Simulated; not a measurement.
All numbers below come from an electronic-structure code, DFT PBE, scalar-relativistic, plane waves, PAW. Settings: cutoff 420 eV, Γ-centred meshes spaced at most about 0.3 Å⁻¹, and about 0.25 Å⁻¹ or finer for metals (2π included), Gaussian smearing. No spin polarisation.

Temperature and zero-point effects are left out.

Two forms of Si2Br were relaxed alike.

A.

```
Si Br
1.0
     3.53590    0.00000    0.00000
     0.00000    3.53590    0.00000
     0.00000    0.00000    5.17541
Si Br
2 1
Direct
  0.50000 0.00000 0.00000
  0.00000 0.50000 0.00000
  0.00000 0.00000 0.50000
```

B.

```
Si Br
1.0
     3.99085    0.00000    0.00000
    -1.99542    3.45617    0.00000
     0.00000    0.00000    4.95705
Si Br
2 1
Direct
  0.33333 0.66667 0.50000
  0.66667 0.33333 0.50000
  0.00000 0.00000 0.00000
```

Question: Which is lower in energy, and by how much?

Answer: B is lower, by 83 meV/atom. A has space group P4/mmm (No. 123), 21.6 Å³/atom and no gap on its mesh; B has the AlB2 type, space group P6/mmm (No. 191), 22.8 Å³/atom and no gap. Counting Br atoms around Si (those within 1.25 times the shortest such distance or 1.15 times the sum of covalent radii; the shortest distance is added where it is long for a bond), A has Si 4 from 3.1 Å and B has Si 6 from 3.4 Å. A and B both hold Si–Si nets. The lower one is the more open, so pressure narrows the difference. Even the lower one lies +0.31 eV/atom against the reference forms of the elements (uncorrected), so neither is stable at this level. Both come from invented guesses. Shaken at random and relaxed again, B falls into a cell with space group P2_1/m (No. 11), 0.37 eV/atom lower and the lowest form computed, so it is a saddle point or a shallow minimum.

Weakly bound directions are ill-defined at this level, which has no dispersion term (P6/mmm), and this can change margins and order among such cells. In P4/mmm, P6/mmm an odd number of electrons in the primitive cell allows no gap without spin; a larger cell or a magnetic state could open one. Cells without such a test can be saddle points. Some structure types and database cells were kept out of the candidates from the start, so a known form may be missing.
